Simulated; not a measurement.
input.yaml

```yaml
crystal:
  lattice:
    - [0.0, 1.9734737307, 1.9734737307]
    - [1.9734737307, 0.0, 1.9734737307]
    - [1.9734737307, 1.9734737307, 0.0]
  atoms:
    - { symbol: Pd, position: [0.0, 0.0, 0.0] }
hamiltonian:
  xc: pbe
  pseudopotentials:
    kind: paw
    paw:
      Pd: "pseudopotentials/Pd.paw"
basis:
  ecutwfc: 600
  fft_grid_basis: typed
kpoints:
  mp_grid: { grid: [14, 14, 14], shift: [0, 0, 0] }
magnetization:
  spin_polarized: false
scf:
  occupations: { method: fermi_dirac, width: 0.1 }
  lower_state_search: "off"
output:
  stress: true
```

Terminal output

```
Engine: dft, x86_64-unknown-linux-gnu
Pseudopotentials: kind: paw
Pseudopotential: Pd, paw, valence charge 18, recommended cutoff 420 eV (normal) 
Functional definition: PBE
  parameter kappa = 0.804
  parameter beta = 0.06672455060314922
  exchange = pbe_x(kappa = kappa, mu = beta*pi^2/3)
  correlation = pbe_c(beta = beta)
Crystal: 1 atoms, lattice volume = 15.372 Å³
Basis set: ecut = 600 eV, 531 PW (Γ)
Bands: 13, of which v1, the nominal top of the filled ones, is band 9 counted from 1 (8 counted from 0)
Symmetry: 48 space group operations
Space group: Fm-3m (ITA 225), of the structure as read, at distance tolerance 2.5e-5 Å
k-points: 104 of 2744
Non-local potential: Pd, projectors of the file, l = 0: 2, l = 1: 2, l = 2: 2, l = 3: 1
PAW form: soft (Blöchl's): semilocal exchange-correlation on the pseudo side does not see the compensation charge
PAW one-centre angular grid: Pd, 590 points (default); XC on 64 Gauss nodes
Initial density: superposition of atomic densities (neutral atoms: chi_scale 0, normalization atom), corrected by the library's trained network
Initial wavefunctions: pseudopotential atomic-orbital guess
Functional: x = pbe(κ = 0.804, μ = 0.2195149727645171), c = pbe(β = 0.06672455060314922)
SCF iter   1: F=—  HF=-6972.883811 eV  |F-HF|=—  |Δ(HF+E_count)|=         —  Δρ=3.37e-3  dr2=9.84e-4  ethr=1.77e-3  ⟨swp⟩=5.0  Hψ=7874  notcnv=0
SCF iter   2: F=—  HF=-6972.883669 eV  |F-HF|=—  |Δ(HF+E_count)|=   1.42e-4  Δρ=1.60e-3  dr2=1.44e-4  ethr=5.46e-6  ⟨swp⟩=1.1  Hψ=2209  notcnv=0
SCF iter   3: F=—  HF=-6972.883742 eV  |F-HF|=—  |Δ(HF+E_count)|=   7.26e-5  Δρ=3.90e-4  dr2=1.78e-5  ethr=7.99e-7  ⟨swp⟩=1.0  Hψ=1360  notcnv=0
SCF iter   4: F=—  HF=-6972.883743 eV  |F-HF|=—  |Δ(HF+E_count)|=   1.28e-6  Δρ=7.40e-5  dr2=4.12e-7  ethr=9.91e-8  ⟨swp⟩=2.0  Hψ=1818  notcnv=0
iter 5 did not close the SCF: its close was put off for the readings that it lacked (scf_convergence_deferred on its scf_iter line)
SCF iter   5: F=-6972.883743 eV  HF=-6972.883743 eV  |F-HF|=4.97e-9  |Δ(HF+E_count)|=   1.57e-7  Δρ=1.38e-5  dr2=8.46e-9  ethr=2.29e-9  ⟨swp⟩=2.3  Hψ=2239  notcnv=0
SCF iter   6: F=-6972.883743 eV  HF=-6972.883743 eV  |F-HF|=3.26e-10  |Δ(HF+E_count)|=   2.77e-9  Δρ=3.67e-6  dr2=6.38e-10  ethr=4.70e-11  ⟨swp⟩=1.1  Hψ=4081  notcnv=0
SCF 1 converged in 6 iterations: F = -6972.883743 eV  dr2 = 6.38e-10
SCF converged after 6 iterations
Free energy (F): -6972.883743 eV
Harris-Foulkes:  -6972.883743 eV  (|F-HF|=3.26e-10)
Internal energy: -6972.812147 eV  (E = F + TS)
E sigma→0 (E₀):  -6972.847945 eV
Entropy (-TS):   -0.071596 eV (-71.596 meV/atom)
Fermi energy:    18.763340 eV
--- Per-component energies (eV) ---
  E_band       = -153.196616
  E_kinetic    = 513.295018
  E_local      = -1806.631196  (includes V_loc(G=0)·N_el)
  E_nonlocal   = 217.017233
  E_hartree    = 731.914359
  E_xc         = -168.488742
  E_vxc        = -211.367063  (∫ρ·V_xc dr)
  E_paw        = -3750.153133  (= ΣΔE_a)
  E_vpaw       = -329.338982  (= ΣTr[D̂ρ^β])
  E_aug_tail   = 0.000034  (compensation charges beyond the density's cutoff)
  E_ewald      = -2709.765719
  E_smearing   = -0.071596  (= −TS)
  E_closure    = 0.000000  (closes the sum)
  Σ components = -6972.883743   (vs F -6972.883743, Δ=0.00e0)
--- Stress (GPa, compression-positive) ---
       -0.054692      -0.000000       0.000000
       -0.000000      -0.054692       0.000000
        0.000000      -0.000000      -0.054692
  P = ⅓ Tr σ = -0.0547 GPa (-0.547 kbar)
```

Launched by

```sh
dft run input.yaml --threads 1 --pin off --max-ram 3584MiB --backend cpu --events-out ev --progress --plain --runs-dir out
```

On 1 thread of Intel(R) Xeon(R) Platinum 8259CL CPU @ 2.50GHz (Skylake/Cascade Lake) (shared host) this took about 2.9 s of wall time and 2.9 s of CPU time.
